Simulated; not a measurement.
input.yaml

```yaml
crystal:
  lattice:
    - [3.2522339613, 0.0, 0.0]
    - [-1.6261169806, 2.8165172295, 0.0]
    - [0.0, 0.0, 5.1990389904]
  atoms:
    - { symbol: Zr, position: [0.3333333333, 0.6666666667, 0.25] }
    - { symbol: Zr, position: [0.6666666667, 0.3333333333, 0.75] }
hamiltonian:
  xc: revpbe
  pseudopotentials:
    kind: paw
    paw:
      Zr: "pseudopotentials/Zr.paw"
basis:
  ecutwfc: 420
  fft_grid_basis: typed
kpoints:
  mp_grid: { grid: [18, 18, 10], shift: [0, 0, 0] }
magnetization:
  spin_polarized: false
scf:
  occupations: { method: fermi_dirac, width: 0.1 }
```

Output

```
Engine: dft, x86_64-unknown-linux-gnu
Pseudopotentials: kind: paw
Pseudopotential: Zr, paw, valence charge 12, recommended cutoff 420 eV (normal) 
Functional definition: revPBE
  parameter kappa = 1.245
  parameter beta = 0.06672455060314922
  exchange = pbe_x(kappa = kappa, mu = beta*pi^2/3)
  correlation = pbe_c(beta = beta)
Crystal: 2 atoms, lattice volume = 47.623 Å³
Basis set: ecut = 420 eV, 941 PW (Γ)
Bands: 16, of which v1, the nominal top of the filled ones, is band 12 counted from 1 (11 counted from 0)
Symmetry: 24 space group operations
Space group: P63/mmc (ITA 194), of the structure as read, at distance tolerance 3.6e-5 Å
k-points: 222 of 3240
Non-local potential: Zr, projectors of the file, l = 0: 3, l = 1: 2, l = 2: 2, l = 3: 2
PAW form: soft (Blöchl's): semilocal exchange-correlation on the pseudo side does not see the compensation charge
PAW frozen core: Zr, regenerated for the run's functional, and the local potential with it (the file was generated under x = pbe(κ = 0.804, μ = 0.2195149727645171), c = pbe(β = 0.06672455060314922))
PAW one-centre angular grid: Zr, 590 points (default); XC on 64 Gauss nodes
Initial density: superposition of atomic densities (neutral atoms: chi_scale 0, normalization atom), corrected by the library's trained network
Initial wavefunctions: pseudopotential atomic-orbital guess
Functional: x = revpbe(κ = 1.245, μ = 0.2195149727645171), c = pbe(β = 0.06672455060314922)
SCF iter   1: F=—  HF=-8377.432530 eV  |F-HF|=—  |Δ(HF+E_count)|=         —  Δρ=3.13e-3  dr2=2.07e-3  ethr=1.77e-3  ⟨swp⟩=4.7  Hψ=15039  notcnv=0
SCF iter   2: F=—  HF=-8377.432015 eV  |F-HF|=—  |Δ(HF+E_count)|=   5.15e-4  Δρ=1.89e-3  dr2=8.46e-4  ethr=8.64e-6  ⟨swp⟩=2.8  Hψ=7620  notcnv=0
SCF iter   3: F=—  HF=-8377.432448 eV  |F-HF|=—  |Δ(HF+E_count)|=   4.33e-4  Δρ=2.99e-4  dr2=3.38e-5  ethr=3.52e-6  ⟨swp⟩=2.7  Hψ=5828  notcnv=0
SCF iter   4: F=—  HF=-8377.432442 eV  |F-HF|=—  |Δ(HF+E_count)|=   6.28e-6  Δρ=9.05e-5  dr2=3.67e-6  ethr=1.41e-7  ⟨swp⟩=2.9  Hψ=6083  notcnv=0
iter 5 did not close the SCF: its close was put off for the readings that it lacked (scf_convergence_deferred on its scf_iter line)
SCF iter   5: F=-8377.432442 eV  HF=-8377.432442 eV  |F-HF|=5.68e-9  |Δ(HF+E_count)|=   6.08e-8  Δρ=1.61e-5  dr2=7.92e-8  ethr=1.53e-8  ⟨swp⟩=2.9  Hψ=6279  notcnv=0
SCF iter   6: F=-8377.432442 eV  HF=-8377.432442 eV  |F-HF|=1.25e-9  |Δ(HF+E_count)|=   1.14e-8  Δρ=3.20e-6  dr2=3.92e-9  ethr=3.30e-10  ⟨swp⟩=1.0  Hψ=10773  notcnv=0
SCF 1 converged in 6 iterations: F = -8377.432442 eV  dr2 = 3.92e-9
SCF converged after 6 iterations
Free energy (F): -8377.432442 eV
Harris-Foulkes:  -8377.432442 eV  (|F-HF|=1.25e-9)
Internal energy: -8377.361898 eV  (E = F + TS)
E sigma→0 (E₀):  -8377.397170 eV
Entropy (-TS):   -0.070544 eV (-35.272 meV/atom)
Fermi energy:    13.681063 eV
--- Per-component energies (eV) ---
  E_band       = -201.675039
  E_kinetic    = 664.019815
  E_local      = -1273.519615  (includes V_loc(G=0)·N_el)
  E_nonlocal   = 159.670585
  E_hartree    = 394.369678
  E_xc         = -322.886373
  E_vxc        = -380.681710  (∫ρ·V_xc dr)
  E_paw        = -5917.403896  (= ΣΔE_a)
  E_vpaw       = -159.901880  (= ΣTr[D̂ρ^β])
  E_aug_tail   = 0.000049  (compensation charges beyond the density's cutoff)
  E_ewald      = -2081.500378
  E_core_change = -0.111763  (= ΣΔE_core)
  E_smearing   = -0.070544  (= −TS)
  E_closure    = 0.000000  (closes the sum)
  Σ components = -8377.432442   (vs F -8377.432442, Δ=0.00e0)
```

Cost: the run behind this (2 atoms in its input) took 7.2 s of wall time on one thread (processor not recorded). The program was a development build.
